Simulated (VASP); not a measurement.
A VASP 6.6.1 single-point calculation on InP

INCAR

```
NSW = 0
LCHARG = .FALSE.
GGA = PE
ENCUT = 520
SIGMA = 0.02
LREAL = .FALSE.
PREC = Accurate
NBANDS = 16
LASPH = .FALSE.
EDIFF = 1E-7
ISIF = 2
ISMEAR = -1
NELM = 120
IBRION = -1
LWAVE = .FALSE.
```

KPOINTS

```
KPOINTS created by Atomic Simulation Environment
0
Gamma
8 8 8
0 0 0
```

POSCAR

```
In P
 1.0000000000000000
     0.0480302272000000    2.9563295347000000    2.9563295347000000
     2.9563295347000000    0.0480302272000000    2.9563295347000000
     2.9563295347000000    2.9563295347000000    0.0480302272000000
 In  P
   1   1
Cartesian
  0.0082457069808597  0.0082457069808597  0.0082457069808597
  1.4819266171691405  1.4819266171691405  1.4819266171691405
```

The recommended PBE PAW datasets give the neutral cell 18 valence electrons.

Command

```
mpirun -np 1 vasp_std
```

OSZICAR

```
N       E                     dE             d eps       ncg     rms          rms(c)
DAV:   1     0.115124961767E+03    0.11512E+03   -0.84432E+03  2080   0.127E+03
DAV:   2    -0.919923916838E+00   -0.11604E+03   -0.11053E+03  2304   0.304E+02
DAV:   3    -0.859031036002E+01   -0.76704E+01   -0.76348E+01  2792   0.763E+01
DAV:   4    -0.878951459817E+01   -0.19920E+00   -0.19915E+00  2560   0.132E+01
DAV:   5    -0.879965093573E+01   -0.10136E-01   -0.10136E-01  3104   0.262E+00    0.567E+00
DAV:   6    -0.840444630114E+01    0.39520E+00   -0.62129E-01  3336   0.129E+01    0.340E+00
DAV:   7    -0.837511136932E+01    0.29335E-01   -0.16254E-01  2944   0.320E+00    0.125E+00
DAV:   8    -0.837548968894E+01   -0.37832E-03   -0.15766E-02  2608   0.148E+00    0.329E-01
DAV:   9    -0.837610472295E+01   -0.61503E-03   -0.13092E-03  2640   0.386E-01    0.154E-01
DAV:  10    -0.837625137177E+01   -0.14665E-03   -0.24655E-04  3224   0.208E-01    0.102E-01
DAV:  11    -0.837632778579E+01   -0.76414E-04   -0.11230E-04  2488   0.924E-02    0.406E-02
DAV:  12    -0.837632730169E+01    0.48410E-06   -0.81292E-06  2592   0.290E-02    0.120E-02
DAV:  13    -0.837632771876E+01   -0.41707E-06   -0.15114E-06  2672   0.610E-03    0.890E-03
DAV:  14    -0.837632785373E+01   -0.13497E-06   -0.18902E-07  2648   0.383E-03    0.273E-03
DAV:  15    -0.837632789113E+01   -0.37400E-07   -0.19940E-08  2024   0.142E-03
   1 F= -.83763279E+01 E0= -.83763279E+01  d E =-.528514E-09
```

From OUTCAR

```
k-points           NKPTS =     65   k-points in BZ     NKDIM =     65   number of bands    NBANDS=     16

   NELECT =      18.0000    total number of electrons

   dimension x,y,z NGX =    32 NGY =   32 NGZ =   32
   dimension x,y,z NGXF=    64 NGYF=   64 NGZF=   64

  energy-cutoff  :      520.00
  volume of cell :       50.42
      direct lattice vectors                 reciprocal lattice vectors
     0.048030227  2.956329535  2.956329535    -0.173307099  0.170536465  0.170536465
     2.956329535  0.048030227  2.956329535     0.170536465 -0.173307099  0.170536465
     2.956329535  2.956329535  0.048030227     0.170536465  0.170536465 -0.173307099

 k-points in reciprocal lattice and weights: KPOINTS created by Atomic Simulation Env
   0.00000000  0.00000000  0.00000000       0.002
   0.12500000  0.00000000  0.00000000       0.012
   0.25000000  0.00000000  0.00000000       0.012
   0.37500000  0.00000000  0.00000000       0.012
   0.50000000  0.00000000  0.00000000       0.006
   0.12500000  0.12500000 -0.00000000       0.012
   0.25000000  0.12500000  0.00000000       0.023
   0.37500000  0.12500000  0.00000000       0.023
   ...

 E-fermi :   5.5502

 k-point     1 :       0.0000    0.0000    0.0000
  band No.  band energies     occupation
      1      -9.0120      2.00000
      2      -9.0120      2.00000
      3      -9.0106      2.00000
      4      -8.8614      2.00000
      5      -8.8614      2.00000
      6      -6.3333      2.00000
      7       5.0570      2.00000
      8       5.2284      2.00000
      9       5.2284      2.00000
     10       5.8590      0.00000
     11       9.1109      0.00000
     12       9.3539      0.00000
     13       9.3539      0.00000
     14      13.7507      0.00000
     15      14.6201      0.00000
     16      14.6201      0.00000

 k-point     2 :       0.1250    0.0000    0.0000
  band No.  band energies     occupation
      1      -9.0315      2.00000
      2      -9.0042      2.00000
      3      -9.0031      2.00000
      4      -8.8617      2.00000
      5      -8.8611      2.00000
      6      -6.1527      2.00000
      7       3.6731      2.00000
      8       4.8932      2.00000
      9       5.0375      2.00000
     10       6.7794      0.00000
     11       9.4060      0.00000
     12       9.4881      0.00000
     13       9.6220      0.00000
     14      13.9144      0.00000
     15      14.0116      0.00000
     16      14.5412      0.00000

 k-point     3 :       0.2500    0.0000    0.0000
  band No.  band energies     occupation
      1      -9.0761      2.00000
      2      -8.9879      2.00000
      3      -8.9870      2.00000
      4      -8.8600      2.00000
      5      -8.8575      2.00000
      6      -5.6481      2.00000
      7       1.7773      2.00000
      8       4.5230      2.00000
      9       4.6568      2.00000
     10       6.9033      0.00000
     11       9.8640      0.00000
     12      10.0041      0.00000
     13      10.5363      0.00000
     14      13.6250      0.00000
     15      13.8567      0.00000
     16      14.2818      0.00000

 ...

  Total        0.9932637      0.9932637      0.9932637     -0.2296028     -0.2296028     -0.2296028
  in kB       31.5646131     31.5646131     31.5646131     -7.2964755     -7.2964755     -7.2964755
  external PRESSURE =      31.5646131 kB  Pullay stress =       0.0000000 kB

 POSITION                                       TOTAL-FORCE (eV/Angst)
 -----------------------------------------------------------------------------------
      0.00825      0.00825      0.00825         0.003998      0.003998      0.003998
      1.48193      1.48193      1.48193        -0.003998     -0.003998     -0.003998
 -----------------------------------------------------------------------------------
    total drift:                               -0.000056     -0.000056     -0.000056

  FREE ENERGIE OF THE ION-ELECTRON SYSTEM (eV)
  ---------------------------------------------------
  free  energy   TOTEN  =        -8.3763278911 eV

  energy  without entropy=       -8.3763278906  energy(sigma->0) =       -8.37632789
```

It converged. Results: gap between bands v and c on the k mesh 0.63 eV; least direct gap on the k mesh 0.63 eV; pressure 3.2 GPa. Band v is the last that the valence electrons fill when counted band by band, and c is the next.

On sound settings PBE gives a gap of 0.63 eV on its mesh and a pressure of 3.1 GPa for the intended cell.

The run took about 53 s on one core of a shared host (Intel Xeon Platinum 8488C) and held 0.2 GiB at most.
